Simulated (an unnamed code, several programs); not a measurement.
CsVO3 (cubic perovskite), relaxed with r2SCAN in the unnamed code (plane waves, PAW): the symmetry is Pm-3m (No. 221, cubic); a = 3.965 Å in the conventional setting, 12.47 Å³ an atom. Cs is surrounded by 12 O at 2.80 Å; V is surrounded by 6 O at 1.98 Å; O is surrounded by 2 V at 1.98 Å and 4 Cs at 2.80 Å. The cell was then scaled with its shape and fractional coordinates held. These are computed values for a spin-unpolarised cell that may be hypothetical; none is a measurement.

```
V (Å³/atom)  E (meV/atom)
     11.722         26.81
     12.470          0.00
     12.844          5.62
     13.218         21.33
```

(1) Pass a cubic E = c₀ + c₁u + c₂u² + c₃u³, with u = V − 12.564 Å³, through these points.

(2) Where is the minimum, and what bulk modulus follows?

(3) Predict the energy and the pressure at the withheld volume, 12.096 Å³.

Results:

(1) c₀ = 0.36, c₁ = +7.727, c₂ = 41.273, c₃ = -6.1966 (meV and Å³).

(2) dE/du = 0 at u = -0.092, so V₀ = 12.47 Å³. B = V₀ d²E/dV² = 12.47 × (2c₂ + 6c₃u) = 12.47 × 85.956 = 1072 meV/Å³, and 1 meV/Å³ is 0.16022 GPa: 172 GPa. A third-order Birch-Murnaghan fit to all five points gives 12.47 Å³ and 170 GPa.

(3) With u = -0.468: E ≈ 6.42 meV and P = −dE/dV ≈ +5.60 GPa. The run gives 6.35 meV and, from its stress, +5.57 GPa.

Cost: 5 of the runs behind this (r2SCAN single point; inputs of 5 atoms) needed 2.8 to 2.9 s of wall time each (median 2.8 s), on 2 threads of Arm Neoverse V2. Launch command: `dft run input.yaml --threads 2 --pin off --max-ram 3686MiB --backend cpu --events-out ev --progress --plain --runs-dir out`. The hosts were shared, so the times are rough. The unnamed code was a development build.
